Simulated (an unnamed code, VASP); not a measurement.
## TaInS3 in two plane-wave programs

Aim: how closely do two programs agree when they are given the same cell, functional and k mesh? The cell is generated by rule, not measured, and may not be a known phase. The cell is taken from a series of runs on this material, whose earlier steps may have relaxed, scaled, displaced or heated it; both programs get it as it stands.

Program: the unnamed code. Level of theory: plane waves, with VASP 6.6.1 beside it; PBE. Results are calculated unless marked as measured.

The structure was built from a prototype and need not be the compound's stable phase.

**1. The structure**

Symmetry: Fmmm, No. 69, orthorhombic system. Conventional cell: a = 9.715 Å, b = 9.715 Å, c = 9.715 Å, α = 90.00°, β = 90.00°, γ = 90.00°. In has 12 S at 3.43 to 3.44 Å nearest. Ta has 6 S at 2.39 to 2.46 Å nearest. Nearest to Ta lie 6 S at 2.40 to 2.47 Å. S has 2 Ta at 2.40 to 2.46 Å nearest. Nearest to S lie 2 Ta at 2.42 to 2.44 Å. Nearest to S lie 2 Ta at 2.39 to 2.47 Å. Farther neighbours and most contacts between anions are not listed.

Structure file:

```
In Ta S
1.0
     4.85760    4.85760    0.00000
     4.85760    0.00000    4.85760
     4.85760    0.00000   -4.85760
In Ta S
2 2 6
Direct
  0.00000 0.00000 0.00000
  0.00000 0.50000 0.50000
  0.50000 0.25000 0.75000
  0.50000 0.75000 0.25000
  0.50000 0.99714 0.00286
  0.50000 0.50286 0.49714
  0.00251 0.99874 0.49874
  0.99749 0.50126 0.00126
  0.50000 0.00412 0.50412
  0.50000 0.49588 0.99588
```

**2. VASP: relaxation of cell and atoms, PBE**

The relaxed volume is the usual yardstick between codes: in a stiff, nearly cubic crystal its relative difference is about their pressure difference at one cell divided by the bulk modulus.

Lines of VASP's logs that name or quote its potential files are left out.

Input file INCAR:

```
SYSTEM = TaInS3
PREC = Accurate
ENCUT = 500
EDIFF = 1E-07
NELM = 120
ISMEAR = 1
SIGMA = 0.2
LREAL = .FALSE.
ALGO = Normal
GGA = PE
NBANDS = 52
LASPH = .TRUE.
LORBIT = 11
LWAVE = .FALSE.
LCHARG = .FALSE.
ISIF = 3
IBRION = 2
NSW = 80
EDIFFG = -0.005
GGA_COMPAT = .FALSE.
NELMIN = 4
KPAR = 2
```

Input file POSCAR:

```
TaInS3
1.0
    4.8575960000      4.8575960000      0.0000000000
    4.8575960000      0.0000000000      4.8575960000
    4.8575960000      0.0000000000     -4.8575960000
In Ta S
2 2 6
Direct
    0.0000000000      0.0000000000      0.0000000000
    0.0000000000      0.5000000000      0.5000000000
    0.5000000000      0.2500000000      0.7500000000
    0.5000000000      0.7500000000      0.2500000000
    0.5000000000      0.9971377818      0.0028622183
    0.5000000000      0.5028622182      0.4971377818
    0.0025100894      0.9987449553      0.4987449553
    0.9974899106      0.5012550447      0.0012550447
    0.5000000000      0.0041172629      0.5041172629
    0.5000000000      0.4958827371      0.9958827371
```

Input file KPOINTS:

```
Automatic mesh
0
Gamma
8 8 8
0 0 0
```

PAW data sets: In_d, Ta_pv and S (PBE family, release 64).

The run is started by

```sh
$ mpirun -np 2 vasp_std
```

Numbers of over 12 decimals in the logs are rounded to 6 here.

Log:

```text
[banner, memory and clock lines left out]
running    2 mpi-ranks, on    1 nodes
 distrk:  each k-point on    1 cores,    2 groups
 distr:  one band on    1 cores,    1 groups

 POSCAR found type information on POSCAR InTaS
 POSCAR found :  3 types and      10 ions
 LDA part: xc-table for (Slater+PW92), standard interpolation
 POSCAR, INCAR and KPOINTS ok, starting setup
 FFT: planning ... GRIDC
 FFT: planning ... GRID_SOFT
 FFT: planning ... GRID
 WAVECAR not read
 entering main loop
       N       E                     dE             d eps       ncg     rms          rms(c)
DAV:   1     0.852382017935E+03    0.85238E+03   -0.37751E+04  9904   0.163E+03
DAV:   2     0.668889201181E+02   -0.78549E+03   -0.75688E+03 10408   0.435E+02
DAV:   3    -0.564411758316E+02   -0.12333E+03   -0.11782E+03 12556   0.167E+02
DAV:   4    -0.649911475123E+02   -0.85500E+01   -0.84533E+01 12312   0.434E+01
DAV:   5    -0.654167538431E+02   -0.42561E+00   -0.42454E+00 15076   0.102E+01    0.262E+01
DAV:   6    -0.595064004481E+02    0.59104E+01   -0.24652E+01 13332   0.205E+01    0.129E+01
DAV:   7    -0.592633199606E+02    0.24308E+00   -0.33740E+00 12612   0.827E+00    0.828E+00
DAV:   8    -0.591727475660E+02    0.90572E-01   -0.84261E-01 13312   0.431E+00    0.127E+00
DAV:   9    -0.591504881444E+02    0.22259E-01   -0.16792E-01 12104   0.188E+00    0.590E-01
DAV:  10    -0.591501304705E+02    0.35767E-03   -0.14591E-02 13728   0.634E-01    0.346E-01
DAV:  11    -0.591508877021E+02   -0.75723E-03   -0.35174E-03 12760   0.215E-01    0.139E-01
DAV:  12    -0.591505288751E+02    0.35883E-03   -0.32353E-03 12324   0.193E-01    0.751E-02
DAV:  13    -0.591504551089E+02    0.73766E-04   -0.30462E-04 11972   0.747E-02    0.350E-02
DAV:  14    -0.591504572944E+02   -0.21856E-05   -0.37409E-05 13080   0.249E-02    0.105E-02
DAV:  15    -0.591504584549E+02   -0.11604E-05   -0.46529E-06 12380   0.125E-02    0.880E-03
DAV:  16    -0.591504570252E+02    0.14297E-05   -0.79365E-06 11472   0.105E-02    0.256E-03
DAV:  17    -0.591504568937E+02    0.13145E-06   -0.55851E-07  9988   0.358E-03    0.167E-03
DAV:  18    -0.591504568283E+02    0.65429E-07   -0.41896E-08  6364   0.106E-03
   1 F= -.59150457E+02 E0= -.59152470E+02  d E =-.591505E+02
[...]
2 F= -.59150638E+02 E0= -.59152883E+02  d E =-.181577E-03
[...]
3 F= -.59150734E+02 E0= -.59153301E+02  d E =-.276915E-03
[...]
4 F= -.59150838E+02 E0= -.59153596E+02  d E =-.103824E-03
[...]
5 F= -.59150886E+02 E0= -.59153833E+02  d E =-.151797E-03
[...]
6 F= -.59150888E+02 E0= -.59153881E+02  d E =-.154022E-03
[...]
7 F= -.59150916E+02 E0= -.59153964E+02  d E =-.279181E-04
 trial-energy change:   -0.000028  1 .order   -0.000028   -0.000037   -0.000019
 step:   1.2343(harm=  1.2343)  dis= 0.00074  next Energy=   -59.150926 (dE=-0.381E-04)
 bond charge predicted
       N       E                     dE             d eps       ncg     rms          rms(c)
DAV:   1    -0.591509740485E+02   -0.58339E-04   -0.30052E-03 10008   0.272E-01    0.533E-02
DAV:   2    -0.591509456747E+02    0.28374E-04   -0.16421E-04 12152   0.802E-02    0.241E-02
DAV:   3    -0.591509305984E+02    0.15076E-04   -0.24064E-05 12676   0.307E-02    0.126E-02
DAV:   4    -0.591509270297E+02    0.35687E-05   -0.88501E-06 13756   0.164E-02    0.679E-03
DAV:   5    -0.591509264814E+02    0.54824E-06   -0.15550E-06 12532   0.729E-03    0.504E-03
DAV:   6    -0.591509262045E+02    0.27694E-06   -0.16099E-07  7624   0.305E-03    0.275E-03
DAV:   7    -0.591509259693E+02    0.23520E-06   -0.89690E-08  6152   0.216E-03    0.628E-04
DAV:   8    -0.591509259419E+02    0.27410E-07   -0.33139E-08  5544   0.137E-03
   8 F= -.59150926E+02 E0= -.59154032E+02  d E =-.381760E-04
 curvature:  -0.75 expect dE=-0.323E-05 dE for cont linesearch -0.661E-10
 trial: gam= 0.05777 g(F)=  0.421E-05 g(S)=  0.101E-06 ort = 0.814E-07 (trialstep = 0.724E+00)
 search vector abs. value=  0.457E-05
 reached required accuracy - stopping structural energy minimisation
```

From OUTCAR (step 2):

```text
ion  position               nearest neighbor table
   1  0.000  0.000  0.000-
   2  0.000  0.500  0.500-
   3  0.500  0.250  0.750-   9 2.39  10 2.39   7 2.44   8 2.44   6 2.46   5 2.46
   4  0.500  0.750  0.250-   5 2.40   6 2.40   7 2.42   8 2.42   9 2.47  10 2.47
   5  0.500  0.997  0.003-   4 2.40   3 2.46
   6  0.500  0.503  0.497-   4 2.40   3 2.46
   7  0.003  0.999  0.499-   4 2.42   3 2.44
   8  0.997  0.501  0.001-   4 2.42   3 2.44
   9  0.500  0.004  0.504-   3 2.39   4 2.47
  10  0.500  0.496  0.996-   3 2.39   4 2.47

  LATTYP: Found a face centered cubic cell.
 ALAT       =     9.7151920000

 Subroutine GETGRP returns: Found  8 space group operations
 (whereof  4 operations were pure point group operations)

The static configuration has the point symmetry D_2 .
 The point group associated with its full space group is D_2h.

 Found     95 irreducible k-points:

   k-points           NKPTS =     95   k-points in BZ     NKDIM =     95   number of bands    NBANDS=     52

   dimension x,y,z NGX =    50 NGY =   50 NGZ =   50
   dimension x,y,z NGXF=   100 NGYF=  100 NGZF=  100

   ENCUT  =  500.0 eV  36.75 Ry    6.06 a.u.  12.53 12.53 12.53*2*pi/ulx,y,z

   NELECT =      84.0000    total number of electrons

 k-points in reciprocal lattice and weights: Automatic mesh
   0.00000000  0.00000000  0.00000000       0.002
   0.12500000  0.00000000  0.00000000       0.004
   0.12500000  0.12500000  0.12500000       0.004
   0.00000000 -0.12500000  0.12500000       0.004
   0.25000000  0.00000000  0.00000000       0.004
   0.25000000  0.25000000  0.25000000       0.004
   0.00000000 -0.25000000  0.25000000       0.004
   0.37500000  0.00000000  0.00000000       0.004
   0.37500000  0.37500000  0.37500000       0.004
[...]
0.50000000  0.25000000 -0.25000000       0.004
   0.25000000  0.50000000  0.50000000       0.004

 average (electrostatic) potential at core
       1 -96.0283       2 -96.0283       3 -39.6190       4 -39.6191       5 -86.7215
       6 -86.7215       7 -86.7176       8 -86.7176       9 -86.7264      10 -86.7264

 E-fermi :   4.3258

 k-point     1 :       0.0000    0.0000    0.0000
  band No.  band energies     occupation
    ...
     38       3.5104      2.00000
     39       3.5113      2.00000
     40       3.8147      2.00180
     41       3.8484      2.00377
     42       3.8934      2.00915
     43       4.4008      0.41221
     44       4.4395      0.18926
     45       4.4681      0.07244
     46       6.2816     -0.00000
     47       6.2991     -0.00000
    ...

 k-point     2 :       0.1250    0.0000    0.0000
  band No.  band energies     occupation
    ...
     38       3.3883      2.00000
     39       3.3895      2.00000
     40       3.8206      2.00206
     41       4.1501      2.01511
     42       4.1888      1.90912
     43       4.4680      0.07281
     44       4.5780     -0.07053
     45       4.6150     -0.05998
     46       6.2885     -0.00000
     47       6.5752     -0.00000
    ...

 k-point     3 :       0.1250    0.1250    0.1250
  band No.  band energies     occupation
    ...
     38       3.3943      2.00000
     39       3.3953      2.00000
     40       3.9004      2.01037
     41       4.1128      2.06126
     42       4.1404      2.03161
     43       4.3998      0.41887
     44       4.6164     -0.05941
     45       4.6427     -0.04757
     46       6.3037     -0.00000
     47       6.5754     -0.00000
    ...

  Total       -0.0025098     -0.0031200     -0.0022027      0.0000000      0.0000000      0.0000000
  in kB       -0.0175253     -0.0217858     -0.0153808      0.0000000      0.0000000      0.0000000
  external PRESSURE =      -0.0182306 kB  Pullay stress =       0.0000000 kB

  energy-cutoff  :      500.00
  volume of cell :      229.45
      direct lattice vectors                 reciprocal lattice vectors
     4.862181109  4.856049481  0.000000000     0.000000000  0.205928709  0.000000000
     4.862181109  0.000000000  4.858960876     0.102834508 -0.102964354  0.102902660
     4.862181109  0.000000000 -4.858960876     0.102834508 -0.102964354 -0.102902660

 POSITION                                       TOTAL-FORCE (eV/Angst)
 -----------------------------------------------------------------------------------
      4.86218      0.00000     -4.85896        -0.000000      0.000000     -0.000000
      4.86218      0.00000      0.00000        -0.000000      0.000000     -0.000000
      7.29327      2.42802     -2.42948        -0.000000      0.000000     -0.000000
      7.29327      2.42802      2.42948        -0.000000      0.000000     -0.000000
      7.29327      2.42802      4.82539        -0.000000      0.000000     -0.004907
      7.29327      2.42802      0.03357        -0.000000      0.000000      0.004907
      7.29327      0.01367      2.42948        -0.000000     -0.001654     -0.000000
      7.29327      4.84238      2.42948        -0.000000      0.001654     -0.000000
      4.90986      2.42802     -2.42948        -0.004100      0.000000     -0.000000
      9.67668      2.42802     -2.42948         0.004100      0.000000     -0.000000
 -----------------------------------------------------------------------------------
    total drift:                               -0.000000     -0.000000      0.000000

  FREE ENERGIE OF THE ION-ELECTRON SYSTEM (eV)
  ---------------------------------------------------
  free  energy   TOTEN  =       -59.1509259419 eV

  energy  without entropy=      -59.1602453810  energy(sigma->0) =      -59.15403242

 reached required accuracy - stopping structural energy minimisation

 total charge
# of ion       s       p       d       tot
------------------------------------------
    1        1.186   0.140   9.852  11.178
    2        1.186   0.140   9.852  11.178
    3        0.305   6.207   2.177   8.689
    4        0.305   6.207   2.177   8.689
    5        1.338   2.407   0.000   3.745
    6        1.338   2.407   0.000   3.745
    7        1.338   2.407   0.000   3.745
    8        1.338   2.407   0.000   3.745
    9        1.338   2.407   0.000   3.745
   10        1.338   2.407   0.000   3.745
--------------------------------------------------
tot         11.008  27.137  24.059  62.204

[... 3 further parts left out ...]
```

CONTCAR:

```
TaInS3
   1.00000000000000
     4.8621811089733855    4.8560494808842298    0.0000000000000000
     4.8621811089733855    0.0000000000000000    4.8589608762955017
     4.8621811089733855    0.0000000000000000   -4.8589608762955017
  In              Ta              S
     2     2     6
Direct
     0.0000000000000000    0.0000000000000000    1.0000000000000000
     0.0000000000000000    0.5000000000000000    0.5000000000000000
     0.5000000000000000    0.2500000000000000    0.7500000000000000
     0.5000000000000000    0.7500000000000000    0.2500000000000000
     0.5000000000000000    0.9965457034195959    0.0034542966804057
     0.5000000000000000    0.5034542965804041    0.4965457034195960
     0.0028150506464639    0.9985924746767645    0.4985924746767645
     0.9971849493535361    0.5014075253232355    0.0014075253232355
     0.5000000000000000    0.0049033933723878    0.5049033933723879
     0.5000000000000000    0.4950966066276122    0.9950966066276121
```

The run keeps the 8 symmetry operations of its start, so it cannot find a distortion of lower symmetry.

[end of part 1 of 2]

[Lines on the potential files, build, host, timing and source positions are cut from VASP's logs without a mark.]

[Logs are printed without paths, hosts, clocks, repeated set-up lines and the standing remarks that a program may print on its own settings, such as how far it seeks lower states.]

[Hosts, paths, dates, database ids (printed as entryN), source tags and the programs' standing remarks are cut or masked in the printed files.]

[VASP runs that did not converge can be left out without a line of their own.]
